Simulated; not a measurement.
## Stability of a relaxed cell of Zr2BC

Atoms and cell were relaxed at zero pressure (28.0 % in volume from the start). The relaxed cell:

```
Zr C B
1.0
     1.66071    2.87643    0.00000
    -1.66071    2.87643    0.00000
     0.00000    0.00000   12.04810
Zr C B
4 2 2
Direct
  0.33333 0.33333 0.11046
  0.66667 0.66667 0.61046
  0.33333 0.33333 0.38954
  0.66667 0.66667 0.88954
  0.00000 0.00000 0.00000
  0.00000 0.00000 0.50000
  0.66667 0.66667 0.25000
  0.33333 0.33333 0.75000
```

Space group P6_3/mmc (No. 194); conventional cell a = 3.321 Å, b = 3.321 Å, c = 12.048 Å, α = 90.00°, β = 90.00°, γ = 120.00°.

All energies were calculated with an electronic-structure code (PBE; 420 eV; 11×11×3 Γ-centred mesh; fermi-dirac occupations of width 0.100 eV). Spin: none; no U, no spin-orbit coupling.

What is its formation energy?

-0.422 eV an atom at 0 K against the elements' lowest computed crystals and the free molecules of gases, with no empirical correction.

Does it lie on the convex hull?

Among the phases that we computed and relaxed alike, the lowest mixture with other formulas is 10 % Zr + 38 % ZrB2 + 53 % Zr10C9 (shares of atoms). The cell lies 409 meV an atom above it, so it would gain by splitting into them.

The start was: a known structure type with other elements put in, at an estimated volume. An invented cell need not be a known compound.

Caveats: differences under 20 meV an atom lie within the error of meshes and cutoff; the relaxation keeps the start's symmetry, so a distorted cell may lie lower.

Time and hardware: the run behind this (8 atoms in its input) took 58 s of wall time on 2 threads of Intel Xeon 6975P-C (Granite Rapids). Command: `dft run input.yaml --threads 2 --pin off --max-ram 3584MiB --backend cpu --events-out ev --progress --plain --runs-dir out`. The host was shared, so the time is rough. The program was a development build.
